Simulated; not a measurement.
All numbers below come from DFT PBE, scalar-relativistic, plane waves, PAW. Settings: cutoff 420 eV, Γ-centred meshes spaced at most about 0.3 Å⁻¹, and about 0.25 Å⁻¹ or finer for metals (2π included), Gaussian smearing. No spin polarisation.

These are static total energies at zero pressure.

Compare these two cells of Sc₃Mo, each relaxed at this level.

A.

```
CELL_PARAMETERS angstrom
4.36745 0.00000 0.00000
0.00000 4.36745 0.00000
0.00000 0.00000 4.36745
ATOMIC_POSITIONS crystal
Sc 0.50000 0.00000 0.50000
Sc 0.00000 0.50000 0.50000
Sc 0.50000 0.50000 0.00000
Mo 0.00000 0.00000 0.00000
```

B.

```
CELL_PARAMETERS angstrom
0.00000 3.44838 3.44838
3.44838 0.00000 3.44838
3.44838 3.44838 0.00000
ATOMIC_POSITIONS crystal
Sc 0.50000 0.50000 0.50000
Sc 0.25000 0.25000 0.25000
Sc 0.75000 0.75000 0.75000
Mo 0.00000 0.00000 0.00000
```

Question: Which is lower in energy, and by how much?

Answer: A is lower, by 22 meV/atom. A has the Cu3Au (L1_2) type, space group Pm-3m (No. 221), 20.8 Å³/atom and no gap on its mesh; B has the BiF3 (D0_3) type, space group Fm-3m (No. 225), 20.5 Å³/atom and no gap. Counting all near atoms (those within 1.25 times the shortest distance at each site; a plus sign parts nearer from farther groups), A has Sc 12, Mo 12 and B has Sc 8+6, Mo 8+6. Even the lower one lies +0.17 eV/atom against the reference forms of the elements (uncorrected), so neither is stable at this level. In A, Sc is surrounded by 4 Mo at 3.09 Å and 8 Sc at 3.09 Å; Mo is surrounded by 12 Sc at 3.09 Å. In B, around Sc on a site of symmetry m-3m lie 8 Sc at 2.99 Å and 6 Mo at 3.45 Å; Sc on a site of symmetry -43m is surrounded by 4 Mo at 2.99 Å, 4 Sc at 2.99 Å and 6 Sc at 3.45 Å; Mo has 8 Sc at 2.99 Å and 6 Sc at 3.45 Å. Both come from invented guesses.

The k mesh leaves some 4 meV/atom of noise in the energy of each metallic cell. Cells relaxed within their symmetry can be saddle points.
